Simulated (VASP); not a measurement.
Here is a VASP 6.6.1 calculation.

File INCAR:

```
PREC = Accurate
ENCUT = 520
EDIFF = 1E-7
ISMEAR = 0
SIGMA = 0.05
LREAL = Auto
LASPH = True
NELM = 100
ALGO = Fast
ISIF = 2
LWAVE = False
LCHARG = False
NBANDS = 86
```

The input KPOINTS:

```
Automatic mesh
0
Gamma
  8 6 1
```

Contents of POSCAR:

```
Si3C
1.0
    3.4403964115      0.0000000000      0.0000000000
    0.0000000000      4.8654552651      0.0000000000
    0.0000000000      0.0000000000     28.8065755724
Si C
24 8
Direct
    0.0000000000      0.0459315563     -0.0013316536
    0.5000000000      0.5482595080      0.0786421383
    0.0000000000      0.2453398960      0.0733011443
    0.5000000000      0.7412460854      0.0057395414
    0.0000000000      0.0511239693      0.1478134286
    0.5000000000      0.5495827308      0.2243774759
    0.0000000000      0.2456717503      0.2219516018
    0.5000000000      0.7496090519      0.1512734797
    0.0000000000      0.0497443831      0.2956676835
    0.5000000000      0.5508646093      0.3721800536
    0.0000000000      0.2492788700      0.3687969195
    0.5000000000      0.7458519517      0.2980658743
    0.0000000000      0.0478575028      0.4414226874
    0.5000000000      0.5459900849      0.5213747334
    0.0000000000      0.2412941913      0.5142880953
    0.5000000000      0.7449120683      0.4467121210
    0.0000000000     -0.0382426622      0.5796048689
    0.5000000000      0.4750750213      0.6289136416
    0.0000000000     -0.0203275767      0.6816089418
    0.5000000000      0.4803246206      0.7337608226
    0.0000000000     -0.0197008501      0.7862577000
    0.5000000000      0.4795682239      0.8384099249
    0.0000000000     -0.0250537360      0.8911173797
    0.5000000000      0.4615840595      0.9404275975
    0.0000000000      0.2312328207      0.6291731396
    0.5000000000      0.7390544296      0.5790035241
    0.0000000000      0.2289337655      0.7338880941
    0.5000000000      0.7280899850      0.6812198662
    0.0000000000      0.2279742743      0.8388039202
    0.5000000000      0.7288951746      0.7861320445
    0.0000000000      0.2389272039      0.9410298651
    0.5000000000      0.7311070369      0.8908589585
```

Potentials or basis: VASP PAW LDA potentials, release 64 (Si, C).

Run with:

```sh
$ cat potpaw_LDA.64/Si/POTCAR potpaw_LDA.64/C/POTCAR > POTCAR
$ mpirun -np 1 vasp_std > vasp.out
```

What does it give for the band gap on the k mesh?

None (metal or under the smearing width).

Estimate the largest force.

0.034 eV/Å.

Estimate the pressure.

-7.3 GPa.

Stress tensor (GPa, compression positive):
```
 -9.76   0.00   0.00
  0.00 -10.30   0.00
  0.00   0.00  -1.99
```

Time and hardware: the LDA single point behind this (32 atoms in its input) needed 18 min of wall time on one MPI rank of Intel Xeon Platinum 8488C (Sapphire Rapids). The host was shared with other jobs, which can slow a run.
